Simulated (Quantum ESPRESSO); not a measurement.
# InAs (F-43m): phonons by linear response, part 4 of 5

Wanted: phonon bands, density of states and zone-centre response of InAs (F-43m).

Quantum ESPRESSO 7.5; DFT LDA, scalar-relativistic, plane waves, PseudoDojo norm-conserving pseudopotentials.

So far. Step 12 (The LO-TO splitting (1 0 0)): The field moves one mode, from 216 to 232 cm⁻¹; the others stay. Step 14 (A changed mass): The top of the path falls from 232 to 194 cm⁻¹, a ratio of 0.84; a mode of that atom alone would give 0.71.

The database entry behind the starting cell differs from later determinations by our own check (about 0.4 % short), so it need not match the best structure at ambient conditions.

## (16) Linear response at Γ, volume × 0.97

ph.in reads:

```
phonons
&inputph
   prefix = 'x'
   outdir = './tmp'
   fildyn = 's.dyn'
   tr2_ph = 1.0d-18
   epsil = .true.
/
0.000000000000 0.000000000000 0.000000000000
```

Run with:

```bash
> OMP_NUM_THREADS=1 mpirun -n 4 ph.x -nk 4 -in ph.in > ph.out
```

What it wrote:

```text
[banners, grids, parts of the stress and lines that vanish by symmetry left out]
[banner, memory and clock lines left out]
Program PHONON v.7.5

     ./tmp/x.save/

     IMPORTANT: XC functional enforced from input :
     Exchange-correlation= PW
                           (   1   4   0   0   0   0   0)
     Any further DFT definition will be discarded
     Please, verify this is what you really want

     G-vector sticks info

     Reading collected, re-writing distributed wavefunctions in ./tmp/

     Number and degeneracy of irreps per q-point
       N         xq(1)         xq(2)         xq(3)   N irreps
       1   0.000000000   0.000000000   0.000000000       2
        3   3

     Calculation of q =    0.0000000   0.0000000   0.0000000

     phonons

     bravais-lattice index     =            2
     lattice parameter (alat)  =      11.2660  a.u.
     unit-cell volume          =     357.4819 (a.u.)^3
     number of atoms/cell      =            2
     number of atomic types    =            2
     kinetic-energy cut-off    =      88.0000  Ry
     charge density cut-off    =     352.0000  Ry
     convergence threshold     =      1.0E-18
     beta                      =       0.7000
     number of iterations used =            4
     Exchange-correlation= PW
                           (   1   4   0   0   0   0   0)

     celldm(1)=   11.26604  celldm(2)=    0.00000  celldm(3)=    0.00000
     celldm(4)=    0.00000  celldm(5)=    0.00000  celldm(6)=    0.00000

     crystal axes: (cart. coord. in units of alat)
               a(1) = ( -0.5000  0.0000  0.5000 )
               a(2) = (  0.0000  0.5000  0.5000 )
               a(3) = ( -0.5000  0.5000  0.0000 )

     reciprocal axes: (cart. coord. in units 2 pi/alat)
               b(1) = ( -1.0000 -1.0000  1.0000 )
               b(2) = (  1.0000  1.0000  1.0000 )
               b(3) = ( -1.0000  1.0000 -1.0000 )

     Atoms inside the unit cell:

     Cartesian axes

     site n.  atom      mass           positions (alat units)
        1  In    114.8180   tau(    1) = (    0.00000    0.00000    0.00000  )
        2  As     74.9216   tau(    2) = (   -0.25000    0.25000    0.25000  )

     Computing dynamical matrix for
                    q = (   0.0000000   0.0000000   0.0000000 )

     25 Sym.Ops. (with q -> -q+G )

     G cutoff = 1131.6853  (  39885 G-vectors)     FFT grid: ( 48, 48, 48)
     number of k points=    60
                       cart. coord. in units 2pi/alat
        k(    1) = (  -0.0625000   0.0625000   0.0625000), wk =   0.0078125
        k(    2) = (  -0.1875000   0.1875000  -0.0625000), wk =   0.0234375
        k(    3) = (  -0.3125000   0.3125000  -0.1875000), wk =   0.0234375
        [... further k-points left out ...]

     PseudoPot. # 1 for In read from file:
     ./pseudo/In.upf
     Pseudo is Norm-conserving + core correction, Zval = 13.0
     Using radial grid of 1894 points,  6 beta functions with:
                l(1) =   0
                l(2) =   0
                l(3) =   1
                l(4) =   1
                l(5) =   2
                l(6) =   2

     PseudoPot. # 2 for As read from file:
     ./pseudo/As.upf
     Pseudo is Norm-conserving + core correction, Zval = 15.0
     Using radial grid of 1326 points,  6 beta functions with:
                l(1) =   0
                l(2) =   0
                l(3) =   1
                l(4) =   1
                l(5) =   2
                l(6) =   2

     Mode symmetry, T_d (-43m)  point group:

     Electric field:
     Dielectric constant
     Born effective charges as d Force / d E

     Atomic displacements:
     There are    2 irreducible representations

     Representation     1      3 modes -  To be done

     Representation     2      3 modes -  To be done

     Alpha used in Ewald sum =   2.8000

     Electric Fields Calculation

      iter #   1   av.it.:   8.1
      thresh= 1.000E-02 alpha_mix =  0.700 |ddv_scf|^2 =  8.005E-08

      iter #   2   av.it.:  15.9
      thresh= 2.829E-05 alpha_mix =  0.700 |ddv_scf|^2 =  5.462E-09

      iter #   3   av.it.:  16.6
      thresh= 7.391E-06 alpha_mix =  0.700 |ddv_scf|^2 =  2.887E-10

      iter #   4   av.it.:  16.5
      thresh= 1.699E-06 alpha_mix =  0.700 |ddv_scf|^2 =  6.675E-12

      iter #   5   av.it.:  16.0
      thresh= 2.584E-07 alpha_mix =  0.700 |ddv_scf|^2 =  5.226E-13

      iter #   6   av.it.:  16.2
      thresh= 7.229E-08 alpha_mix =  0.700 |ddv_scf|^2 =  3.908E-15

      iter #   7   av.it.:  16.4
      thresh= 6.251E-09 alpha_mix =  0.700 |ddv_scf|^2 =  1.330E-16

      iter #   8   av.it.:  16.4
      thresh= 1.153E-09 alpha_mix =  0.700 |ddv_scf|^2 =  5.349E-19

     End of electric fields calculation

          Dielectric constant in cartesian axis

          (      16.125242717      -0.000000000      -0.000000000 )
          (      -0.000000000      16.125242717       0.000000000 )
          (      -0.000000000       0.000000000      16.125242717 )

          Effective charges (d Force / dE) in cartesian axis without acoustic sum rule applied (asr)

           atom    1  In    Mean Z*:        2.46536
      Ex  (        2.46536       -0.00000        0.00000 )
      Ey  (       -0.00000        2.46536       -0.00000 )
      Ez  (        0.00000       -0.00000        2.46536 )
           atom    2  As    Mean Z*:       -2.47283
      Ex  (       -2.47283        0.00000        0.00000 )
      Ey  (        0.00000       -2.47283        0.00000 )
      Ez  (        0.00000        0.00000       -2.47283 )

          Effective charges Sum: Mean:       -0.00747
             -0.00747        0.00000        0.00000
              0.00000       -0.00747       -0.00000
              0.00000        0.00000       -0.00747

          Effective charges (d Force / dE) in cartesian axis with asr applied:
           atom    1  In    Mean Z*:        2.46909
      E*x (        2.46909       -0.00000        0.00000 )
      E*y (       -0.00000        2.46909       -0.00000 )
      E*z (        0.00000       -0.00000        2.46909 )
           atom    2  As    Mean Z*:       -2.46909
      E*x (       -2.46909        0.00000        0.00000 )
      E*y (        0.00000       -2.46909        0.00000 )
      E*z (       -0.00000        0.00000       -2.46909 )

     Representation #   1 modes #   1   2   3

     Self-consistent Calculation

      iter #   1   av.it.:  10.2
      thresh= 1.000E-02 alpha_mix =  0.700 |ddv_scf|^2 =  3.390E-06

      iter #   2   av.it.:  16.3
      thresh= 1.841E-04 alpha_mix =  0.700 |ddv_scf|^2 =  1.004E-06

      iter #   3   av.it.:  16.0
      thresh= 1.002E-04 alpha_mix =  0.700 |ddv_scf|^2 =  9.519E-10

      iter #   4   av.it.:  16.2
      thresh= 3.085E-06 alpha_mix =  0.700 |ddv_scf|^2 =  2.161E-10

      iter #   5   av.it.:  15.6
      thresh= 1.470E-06 alpha_mix =  0.700 |ddv_scf|^2 =  8.811E-13

      iter #   6   av.it.:  16.2
      thresh= 9.387E-08 alpha_mix =  0.700 |ddv_scf|^2 =  2.799E-14

[...]
End of self-consistent calculation

     Convergence has been achieved

     Representation #   2 modes #   4   5   6

     Self-consistent Calculation

[...]
iter #   3   av.it.:  15.4
      thresh= 7.212E-05 alpha_mix =  0.700 |ddv_scf|^2 =  3.489E-10

      iter #   4   av.it.:  16.6
      thresh= 1.868E-06 alpha_mix =  0.700 |ddv_scf|^2 =  2.277E-11

      iter #   5   av.it.:  16.1
      thresh= 4.772E-07 alpha_mix =  0.700 |ddv_scf|^2 =  1.549E-12

      iter #   6   av.it.:  16.0
      thresh= 1.245E-07 alpha_mix =  0.700 |ddv_scf|^2 =  3.795E-15

      iter #   7   av.it.:  15.7
      thresh= 6.161E-09 alpha_mix =  0.700 |ddv_scf|^2 =  1.247E-16

      iter #   8   av.it.:  16.0
      thresh= 1.117E-09 alpha_mix =  0.700 |ddv_scf|^2 =  2.869E-18

      iter #   9   av.it.:  15.9
      thresh= 1.694E-10 alpha_mix =  0.700 |ddv_scf|^2 =  1.230E-20

     End of self-consistent calculation

     Convergence has been achieved

     Number of q in the star =    1
     List of q in the star:
          1   0.000000000   0.000000000   0.000000000

          Dielectric constant in cartesian axis

          (      16.125242717      -0.000000000      -0.000000000 )
          (      -0.000000000      16.125242717       0.000000000 )
          (      -0.000000000       0.000000000      16.125242717 )

          Effective charges (d Force / dE) in cartesian axis without acoustic sum rule applied (asr)

           atom    1  In    Mean Z*:        2.46536
      Ex  (        2.46536       -0.00000        0.00000 )
      Ey  (       -0.00000        2.46536       -0.00000 )
      Ez  (        0.00000       -0.00000        2.46536 )
           atom    2  As    Mean Z*:       -2.47283
      Ex  (       -2.47283        0.00000        0.00000 )
      Ey  (        0.00000       -2.47283        0.00000 )
      Ez  (        0.00000        0.00000       -2.47283 )

          Effective charges Sum: Mean:       -0.00747
             -0.00747        0.00000        0.00000
              0.00000       -0.00747       -0.00000
              0.00000        0.00000       -0.00747

          Effective charges (d Force / dE) in cartesian axis with asr applied:
           atom    1  In    Mean Z*:        2.46909
      E*x (        2.46909       -0.00000        0.00000 )
      E*y (       -0.00000        2.46909       -0.00000 )
      E*z (        0.00000       -0.00000        2.46909 )
           atom    2  As    Mean Z*:       -2.46909
      E*x (       -2.46909        0.00000        0.00000 )
      E*y (        0.00000       -2.46909        0.00000 )
      E*z (       -0.00000        0.00000       -2.46909 )

     Diagonalizing the dynamical matrix

     q = (    0.000000000   0.000000000   0.000000000 )

 **************************************************************************
     freq (    1) =      -0.089851 [THz] =      -2.997105 [cm-1]
     freq (    2) =      -0.089851 [THz] =      -2.997105 [cm-1]
     freq (    3) =      -0.089851 [THz] =      -2.997105 [cm-1]
     freq (    4) =       6.732336 [THz] =     224.566545 [cm-1]
     freq (    5) =       6.732336 [THz] =     224.566545 [cm-1]
     freq (    6) =       6.732336 [THz] =     224.566545 [cm-1]
 **************************************************************************

     Mode symmetry, T_d (-43m)  point group:

     freq (   1-   3) =         -3.0  [cm-1]   --> T_2  G_15 P_4   I+R
     freq (   4-   6) =        224.6  [cm-1]   --> T_2  G_15 P_4   I+R
```

Elapsed: 11 min, on 4 MPI ranks of Intel Xeon Platinum 8375C at 2.90GHz (Ice Lake), shared host.

Read from the output:

```yaml
miss_of_the_charge_sum_rule: 0.007470 e
largest_acoustic_frequency_at_the_zone_centre_before_the_sum_rule: -3 cm⁻¹
highest_optical_zone_centre_mode_no_lo_to_term: 224.6 cm⁻¹
lowest_optical_zone_centre_mode: 224.6 cm⁻¹
mean_high_frequency_dielectric_constant: 16.13
largest_born_charge_in_size_third_of_the_trace: 2.473 e
```

Born charge (rows field, columns displacement), before the sum rule (e), principal values of the symmetric part by kind of site:

```tsv
atom	atoms with these values	low	middle	high	mean
In1	1	2.47	2.47	2.47	2.47
As2	1	-2.47	-2.47	-2.47	-2.47
```

In full for As2:

```
-2.47  0.00  0.00
 0.00 -2.47  0.00
 0.00  0.00 -2.47
```

High-frequency dielectric tensor:

```
16.13  0.00  0.00
 0.00 16.13  0.00
 0.00  0.00 16.13
```

The highest optical mode without the LO-TO term lies at 224.6 cm⁻¹.

## (17) Self-consistent run for the response, volume × 1.03

scf.in reads:

```
&control
   calculation = 'scf'
   prefix = 'x'
   outdir = './tmp'
   pseudo_dir = './pseudo'
   tprnfor = .true.
   tstress = .true.
/
&system
   ibrav = 2
   celldm(1) = 11.49370012
   nat = 2
   ntyp = 2
   ecutwfc = 88.0
   occupations = 'fixed'
   nbnd = 16
/
&electrons
   conv_thr = 1.0d-12
   mixing_beta = 0.7
   electron_maxstep = 100
/
ATOMIC_SPECIES
 In    114.8180  In.upf
 As     74.9216  As.upf
ATOMIC_POSITIONS crystal
 In     0.000000000   0.000000000   0.000000000
 As     0.250000000   0.250000000   0.250000000
K_POINTS automatic
 8 8 8 1 1 1
```

Run with:

```bash
> OMP_NUM_THREADS=1 mpirun -n 4 pw.x -nk 4 -in scf.in > scf.out
```

What it wrote:

```text
[banners, grids, parts of the stress and lines that vanish by symmetry left out]
[banner, memory and clock lines left out]
Program PWSCF v.7.5

[...]
kinetic-energy cutoff     =      88.0000  Ry
     charge density cutoff     =     352.0000  Ry
     scf convergence threshold =      1.0E-12
[...]
Exchange-correlation= SLA  PW   NOGX NOGC
                           (   1   4   0   0   0   0   0)
[...]
24 Sym. Ops. (no inversion) found
[...]
number of k points=    60
[...]
End of self-consistent calculation
[...]
highest occupied, lowest unoccupied level (ev):     7.4935    8.0198
!    total energy              =    -344.47658092 Ry
[...]
convergence has been achieved in  11 iterations
[...]
atom    1 type  1   force =     0.00000000    0.00000000    0.00000000
     atom    2 type  2   force =     0.00000000    0.00000000    0.00000000
     Total force =     0.000000     Total SCF correction =     0.000000
[...]
total   stress  (Ry/bohr**3)                   (kbar)     P=      -16.61
[...]
XML data file, charge density, pseudopotentials, collected wavefunctions
```

Wall time 31 s (4 MPI ranks); 2.1 min of CPU time.

This step gave:

* volume per atom: 28.13 Å³
* pressure: -1.661 GPa
* gap on the k-mesh: 0.5263 eV

(Part 4 of 5 ends here.)

[Host names and launcher messages were left out of these logs when they were recorded.]

[Logs are printed without paths, hosts, clocks, repeated set-up lines and the standing remarks that a program may print on its own settings, such as how far it seeks lower states.]

[Hosts, paths, dates, database ids (printed as entryN), source tags and the programs' standing remarks are cut or masked in the printed files.]
